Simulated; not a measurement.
Level of theory: DFT PBE, scalar-relativistic, plane waves, PAW. Settings: cutoff 420 eV, Γ-centred meshes spaced at most about 0.3 Å⁻¹ (2π included), Gaussian smearing. No spin polarisation.

Each guess is relaxed in cell and atoms at zero pressure, on a coarse mesh first where it starts far from rest and then on a converged one. The steps can't lower the symmetry of the start, but it can rise. Energies are static (0 K, no zero-point motion).

Two unrelaxed guesses for SnGe2Te3:

A.

```cif
data_structure
_symmetry_space_group_name_H-M 'P3m1'
_symmetry_Int_Tables_number 156
_cell_length_a 4.2106
_cell_length_b 4.2106
_cell_length_c 11.0941
_cell_angle_alpha 90.000
_cell_angle_beta 90.000
_cell_angle_gamma 120.000
_cell_volume 170.34
loop_
_atom_site_label
_atom_site_type_symbol
_atom_site_symmetry_multiplicity
_atom_site_Wyckoff_symbol
_atom_site_fract_x
_atom_site_fract_y
_atom_site_fract_z
_atom_site_occupancy
Sn1 Sn 1 a 0.00000 0.00000 0.67444 1
Ge1 Ge 1 b 0.33333 0.66667 0.00778 1
Ge2 Ge 1 c 0.66667 0.33333 0.34111 1
Te1 Te 1 b 0.33333 0.66667 0.47122 1
Te2 Te 1 a 0.00000 0.00000 0.13789 1
Te3 Te 1 c 0.66667 0.33333 0.80456 1
```

B.

```cif
data_structure
_symmetry_space_group_name_H-M 'P-3m1'
_symmetry_Int_Tables_number 164
_cell_length_a 4.3142
_cell_length_b 4.3142
_cell_length_c 10.5677
_cell_angle_alpha 90.000
_cell_angle_beta 90.000
_cell_angle_gamma 120.000
_cell_volume 170.34
loop_
_atom_site_label
_atom_site_type_symbol
_atom_site_symmetry_multiplicity
_atom_site_Wyckoff_symbol
_atom_site_fract_x
_atom_site_fract_y
_atom_site_fract_z
_atom_site_occupancy
Sn1 Sn 1 b 0.00000 0.00000 0.50000 1
Ge1 Ge 2 d 0.66667 0.33333 0.83333 1
Te1 Te 2 d 0.33333 0.66667 0.66667 1
Te2 Te 1 a 0.00000 0.00000 0.00000 1
```

Question: Do they relax into the same structure? If not, which is lower?

Answer: No. A ends lower, by 8 meV/atom. A: P3m1 at 28.4 Å³/atom → P3m1 at 29.7 Å³/atom; B: P-3m1 at 28.4 Å³/atom → P-3m1 at 29.0 Å³/atom. Counting Te atoms around Ge and Sn (those within 1.25 times the shortest such distance or 1.15 times the sum of covalent radii; a plus sign parts nearer from farther groups), the end of A has Sn 3+3, Ge 3+3 and the end of B has Sn 6, Ge 6. End of A. Conventional cell: a = 4.319 Å, c = 11.049 Å. Sn is surrounded by 3 Te at 3.03 Å and 3 Te at 3.40 Å; Ge on its first site has 3 Te at 2.89 Å and 3 Te at 3.23 Å; Te on its first site is surrounded by 3 Sn at 3.03 Å and 3 Ge at 3.22 Å; 3 more sites not described. End of B. Conventional cell: a = 4.338 Å, c = 10.673 Å. Sn has 6 Te at 3.18 Å; Ge is surrounded by 6 Te at 3.02–3.03 Å; around Te on a site of symmetry 3m lie 3 Ge at 3.02 Å and 3 Sn at 3.18 Å; 1 more site not described.

Ends held by symmetry can be saddle points. Spin–orbit coupling, which can matter for Te, is left out.
